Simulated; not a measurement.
# Two self-consistent states of CoF2, rutile type

Aim: solve CoF2, rutile type (a borrowed structure type, volume estimated) from each of its saved states, at one geometry and mesh, and see which is lowest and how they differ.

Method: DFT, PBE, with U_eff = 6.31 eV on Co d, plane waves, PAW.

### 1 Geometry

Symmetry: P4_2/mnm, No. 136, tetragonal system. Conventional cell: a = 4.891 Å, b = 4.891 Å, c = 3.215 Å, α = 90.00°, β = 90.00°, γ = 90.00°. Co (site symmetry mmm) is surrounded by 6 F at 2.10 Å. F (site symmetry m2m) has 3 Co at 2.10 Å as nearest neighbours.

Its coordinates follow in the input file.

The states: A, Co1 up, Co2 down (collinear spin); B, Co1 up, Co2 up (collinear spin). Each run reads its own saved solution as saved_state.

### 2 Run from state A

Contents of input.yaml:

```yaml
crystal:
  lattice:
    - [4.8909682, 0.0, 0.0]
    - [0.0, 4.8909682, 0.0]
    - [0.0, 0.0, 3.21508615]
  atoms:
    - { symbol: Co, position: [0.0, 0.0, 0.0], spin: 3.0 }
    - { symbol: Co, position: [0.5, 0.5, 0.5], spin: -3.0 }
    - { symbol: F, position: [0.304, 0.304, 0.0] }
    - { symbol: F, position: [0.696, 0.696, 0.0] }
    - { symbol: F, position: [0.804, 0.196, 0.5] }
    - { symbol: F, position: [0.196, 0.804, 0.5] }
kpoints:
  mp_grid: { grid: [5, 5, 7], shift: [0, 0, 0] }
  band_path:
    path:
      - [0.0, 0.0, 0.0]
      - [0.0, 0.5, 0.0]
      - [0.5, 0.5, 0.0]
      - [0.0, 0.0, 0.0]
      - [0.0, 0.0, 0.5]
      - [0.0, 0.5, 0.5]
      - [0.5, 0.5, 0.5]
      - [0.0, 0.0, 0.5]
      - [0.0, 0.5, 0.0]
      - [0.0, 0.5, 0.5]
      - [0.5, 0.5, 0.0]
    npoints: 6
magnetization:
  spin_polarized: true
scf:
  occupations: { method: fermi_dirac }
  lower_state_search: "off"
  max_iter: 200
hamiltonian:
  pseudopotentials: { kind: paw }
  xc: pbe
  hubbard:
    projectors: all-electron-ortho-atomic
    sites: [{ species: Co, l: d, u_eff: 6.31 }]
basis:
  ecutwfc: 420
  fft_grid_basis: typed
output:
  forces: true
  stress: true
  eigenvalues: true
  bader: true
  populations: true
  elf: true
  write_potential: true
  volumetric_format: npy
  dos:
    e_range: [-12, 8]
    de: 0.05
    projected: { site_lists: { Co: [Co], F: [F] } }
checkpoint:
  read: saved_state
```

Log, shortened:

```text
Warning: checkpoint.read: basis.xc_grid differs: saved 1, current 2 (points along each axis for each point of the dense box; where the key is left out runs that use forces, runs that use the stress, dielectric runs by a finite field, finite-displacement phonons, runs of [...]
Warning: RAYON_NUM_THREADS=1 ignored (pool sized by the plan → 1); use --threads N
Co: projections on atomic orbitals take those of the free atom [Ne] 3s2 3p6 3d7 4s2, of charge +0.00 (hamiltonian.pseudopotentials.projection_atoms); the dataset's partial waves leave at most 1.4e-6 of an orbital's norm unspanned inside its sphere
F: projections on atomic orbitals take those of the free atom [He] 2s2 2p5, of charge +0.00 (hamiltonian.pseudopotentials.projection_atoms); the dataset's partial waves leave at most 1.6e-8 of an orbital's norm unspanned inside its sphere
[...]
Pseudopotentials: kind: paw
Pseudopotential: Co, paw, valence charge 17, recommended cutoff 420 eV (normal), Co.paw
Pseudopotential: F, paw, valence charge 7, recommended cutoff 420 eV (normal), F.paw
Functional definition: PBE
[...]
Crystal: 6 atoms, lattice volume = 76.910 Å³
Basis set: ecut = 420 eV, 1495 PW (Γ), exchange–correlation on 72×72×48 points (8 copies of the dense FFT grid, shifted against one another)
Bands: 41, of which v1, the nominal top of the filled ones, is band 31 counted from 1 (30 counted from 0)
Symmetry: 8 space group operations
Space group: Cmmm (ITA 65), of the structure as read, at distance tolerance 4.3e-5 Å
[...]
Per-site moments (μB) at R_I (Å): [(2.6804148478077128, 0.8673759446215706), (-2.6804145517759776, 0.8673759446215709), (-0.01786100096031669, 0.8673759446215706), (-0.017861000960316783, 0.8673759446215709), (0.01786194146785346, 0.8673759446215709), (0.017861941467853044, 0.8673759446215709)]
Free energy (F): -13483.556512 eV
[...]
E sigma→0 (E₀):  -13483.556512 eV
Fermi energy:    6.082857 eV
[...]
--- Forces (eV/Å), atoms counted from 1 ---
  atom   1  Co     0.00000000     0.00000000     0.00000000
  atom   2  Co     0.00000000     0.00000000     0.00000000
  atom   3  F      0.04629787     0.04629787     0.00000000
  atom   4  F     -0.04629787    -0.04629787     0.00000000
  atom   5  F      0.04630181    -0.04630181     0.00000000
  atom   6  F     -0.04630181     0.04630181     0.00000000
[...]
--- Stress (GPa, compression-positive) ---
       -2.730354      -0.000263       0.000000
       -0.000263      -2.730354       0.000000
        0.000000       0.000000      -1.521077
  P = ⅓ Tr σ = -2.3273 GPa (-23.273 kbar)
--- Band table (eV; the first three rows and the last of 72) ---
[...]
Occupation matrices written to <dir>
--- Löwdin populations: 6 sites ---
  site symbol       q [e]    m [muB]
     0     Co     15.5549     2.8349
     1     Co     15.5549    -2.8349
     2      F      7.6684    -0.0236
     3      F      7.6684    -0.0236
     4      F      7.6684     0.0236
     5      F      7.6684     0.0236
  spilling = 0.003494 (of n_electrons = 62.000000)
--- Bader charges: 6 sites ---
  site symbol  charge [e]  shift [e]    m [muB]
     0     Co      1.5419     0.0021     2.8239
     1     Co      1.5419     0.0021    -2.8239
     2      F     -0.7709     0.0011    -0.0225
     3      F     -0.7710     0.0011    -0.0225
     4      F     -0.7710     0.0011     0.0225
     5      F     -0.7710     0.0011     0.0225
  estimated error of the sums over rays = 2.3e-4 e
```

Wall time 75 s (1 thread of an Arm CPU, shared host); peak memory 0.58 GiB.

### 3 State A: levels and charges

States per cell by energy window, from dos.tsv and pdos.tsv (tetrahedra; eV from the Fermi level):

```
from    to  total    up  down  Co s  Co d   F p
-9.0  -8.0   0.08  0.04  0.04  0.00  0.05  0.03
-8.0  -7.0   6.37  3.19  3.19  0.07  4.72  1.53
-7.0  -6.0   4.59  2.29  2.29  0.20  1.89  2.46
-6.0  -5.0   5.34  2.67  2.67  0.14  2.07  3.07
-5.0  -4.0   8.84  4.42  4.42  0.06  2.09  6.59
-4.0  -3.0   9.76  4.88  4.88  0.04  2.23  7.41
-3.0  -2.0   3.02  1.51  1.51  0.01  1.17  1.83
-2.0  -1.0   0.00  0.00  0.00  0.00  0.00  0.00
-1.0   0.0   0.00  0.00  0.00  0.00  0.00  0.00
 0.0   1.0   0.00  0.00  0.00  0.00  0.00  0.00
 1.0   2.0   0.00  0.00  0.00  0.00  0.00  0.00
 2.0   3.0   0.09  0.04  0.04  0.06  0.01  0.00
 3.0   4.0   5.66  2.83  2.83  0.33  4.95  0.25
 4.0   5.0   1.09  0.54  0.54  0.31  0.60  0.12
 5.0   6.0   0.81  0.41  0.41  0.55  0.05  0.11
```

On the mesh the valence top lies at -2.44 eV and the conduction bottom at 2.16 eV on this scale.

By element, from the tables in the log (a charge is positive for electrons lost): Löwdin charges also hold the electrons that the projection spills.

```
element  atoms  Bader charge (e)  Bader volume (Å³)  Löwdin charge (e)  Bader moment, size (μB)
     Co      2             +1.54               10.1              +1.44                     2.82
      F      4             -0.77               14.2              -0.67                     0.02
```

Löwdin charges rest on a small set of atomic orbitals that misses 0.3 % of the electrons, so they need not add up to the cell's charge and can differ from Bader's even in sign.

Occupation eigenvalues of the Hubbard shells:

```
atom  shell  spin               eigenvalues
 Co1      d    up  1.00 1.00 1.00 1.00 1.00
 Co1      d  down  0.02 0.07 0.07 1.00 1.00
 Co2      d    up  0.02 0.07 0.07 1.00 1.00
 Co2      d  down  1.00 1.00 1.00 1.00 1.00
```

The main site moments: Co1 up, Co2 down.

### 4 Run from state B

Changes to input.yaml since step 2:

```diff
@@ -7,3 +7,3 @@
     - { symbol: Co, position: [0.0, 0.0, 0.0], spin: 3.0 }
-    - { symbol: Co, position: [0.5, 0.5, 0.5], spin: -3.0 }
+    - { symbol: Co, position: [0.5, 0.5, 0.5], spin: 3.0 }
     - { symbol: F, position: [0.304, 0.304, 0.0] }
@@ -14,16 +14,2 @@
   mp_grid: { grid: [5, 5, 7], shift: [0, 0, 0] }
-  band_path:
-    path:
-      - [0.0, 0.0, 0.0]
-      - [0.0, 0.5, 0.0]
-      - [0.5, 0.5, 0.0]
-      - [0.0, 0.0, 0.0]
-      - [0.0, 0.0, 0.5]
-      - [0.0, 0.5, 0.5]
-      - [0.5, 0.5, 0.5]
-      - [0.0, 0.0, 0.5]
-      - [0.0, 0.5, 0.0]
-      - [0.0, 0.5, 0.5]
-      - [0.5, 0.5, 0.0]
-    npoints: 6
 magnetization:
```

Log, shortened:

```text
Warning: checkpoint.read: basis.xc_grid differs: saved 1, current 2 (points along each axis for each point of the dense box; where the key is left out runs that use forces, runs that use the stress, dielectric runs by a finite field, finite-displacement phonons, runs of [...]
Warning: RAYON_NUM_THREADS=1 ignored (pool sized by the plan → 1); use --threads N
Co: projections on atomic orbitals take those of the free atom [Ne] 3s2 3p6 3d7 4s2, of charge +0.00 (hamiltonian.pseudopotentials.projection_atoms); the dataset's partial waves leave at most 1.4e-6 of an orbital's norm unspanned inside its sphere
F: projections on atomic orbitals take those of the free atom [He] 2s2 2p5, of charge +0.00 (hamiltonian.pseudopotentials.projection_atoms); the dataset's partial waves leave at most 1.6e-8 of an orbital's norm unspanned inside its sphere
[...]
[... 2 set-up lines as earlier in the session ...]
[...]
  atom   4  F     -0.05114634    -0.05114634     0.00000000
  atom   5  F      0.05114634    -0.05114634     0.00000000
  atom   6  F     -0.05114634     0.05114634     0.00000000
[...]
--- Stress (GPa, compression-positive) ---
       -2.631037       0.000000       0.000000
        0.000000      -2.631037       0.000000
        0.000000       0.000000      -1.265013
  P = ⅓ Tr σ = -2.1757 GPa (-21.757 kbar)
--- Band table (eV; the first three rows and the last of 48) ---
[...]
Occupation matrices written to <dir>
--- Löwdin populations: 6 sites ---
  site symbol       q [e]    m [muB]
     0     Co     15.5519     2.8455
     1     Co     15.5519     2.8455
     2      F      7.6696     0.0720
     3      F      7.6696     0.0720
     4      F      7.6696     0.0720
     5      F      7.6696     0.0720
  spilling = 0.003508 (of n_electrons = 62.000000)
--- Bader charges: 6 sites ---
  site symbol  charge [e]  shift [e]    m [muB]
     0     Co      1.5439     0.0021     2.8386
     1     Co      1.5439     0.0021     2.8386
     2      F     -0.7719     0.0011     0.0807
     3      F     -0.7720     0.0011     0.0807
     4      F     -0.7720     0.0011     0.0807
     5      F     -0.7719     0.0011     0.0807
  estimated error of the sums over rays = 2.1e-4 e
```

Run time: 53 s. Hardware: 1 thread of an Arm CPU, shared host; peak memory 0.44 GiB.

### 5 State B: levels and charges

Counts of states in windows (eV from the Fermi level; tetrahedra), total and projected:

```
from    to  total    up  down  Co d   F p
-9.0  -8.0   0.54  0.54  0.00  0.36  0.17
-8.0  -7.0   5.10  5.02  0.07  3.76  1.25
-7.0  -6.0   4.84  3.01  1.83  2.34  2.26
-6.0  -5.0   5.98  3.07  2.92  2.52  3.25
-5.0  -4.0   8.64  3.50  5.15  1.74  6.73
-4.0  -3.0   9.84  4.85  4.99  2.51  7.22
-3.0  -2.0   3.03  2.00  1.03  0.98  2.03
-2.0  -1.0   0.00  0.00  0.00  0.00  0.00
-1.0   0.0   0.00  0.00  0.00  0.00  0.00
 0.0   1.0   0.00  0.00  0.00  0.00  0.00
 1.0   2.0   0.00  0.00  0.00  0.00  0.00
 2.0   3.0   0.06  0.05  0.01  0.00  0.00
 3.0   4.0   4.34  0.17  4.17  3.82  0.13
 4.0   5.0   2.41  0.29  2.12  1.76  0.23
 5.0   6.0   0.81  0.48  0.33  0.04  0.11
```

On the mesh the valence top lies at -2.35 eV and the conduction bottom at 1.97 eV on this scale.

Gathered by element (positive charge: electrons given up): Löwdin charges also hold the electrons that the projection spills.

```
element  atoms  Bader charge (e)  Bader volume (Å³)  Löwdin charge (e)  Bader moment, size (μB)
     Co      2             +1.54               10.1              +1.45                     2.84
      F      4             -0.77               14.2              -0.67                     0.08
```

The Löwdin projection spills 0.4 % of the electrons and depends on the orbitals chosen; where it disagrees with Bader's partition, neither is an observable.

Occupation eigenvalues of the Hubbard shells:

```
atom  shell  spin               eigenvalues
 Co1      d    up  1.00 1.00 1.00 1.00 1.00
 Co1      d  down  0.02 0.07 0.07 1.00 1.00
 Co2      d    up  1.00 1.00 1.00 1.00 1.00
 Co2      d  down  0.02 0.07 0.07 1.00 1.00
```

The main site moments: Co1 up, Co2 up.

### 6 Comparison

```
state  free energy (meV/atom)  largest site moment (μB)  size of the net moment (μB/cell)  gap (eV)  pressure (GPa)  largest force (eV/Å)  SCF cycles
    A                     0.0                      2.68                              0.00      4.60            -2.3                  0.07          12
    B                     3.0                      2.69                              6.00      4.32            -2.2                  0.07           8
```

State A lies lowest, 3.0 meV per atom under state B. Gaps that take in a band path and gaps read on the mesh alone aren't sampled alike. Every run converged, so convergence alone does not show that a state is the lowest.

Limits of this run: gaps of Fe, Co and Ni magnets can come out low on these datasets.
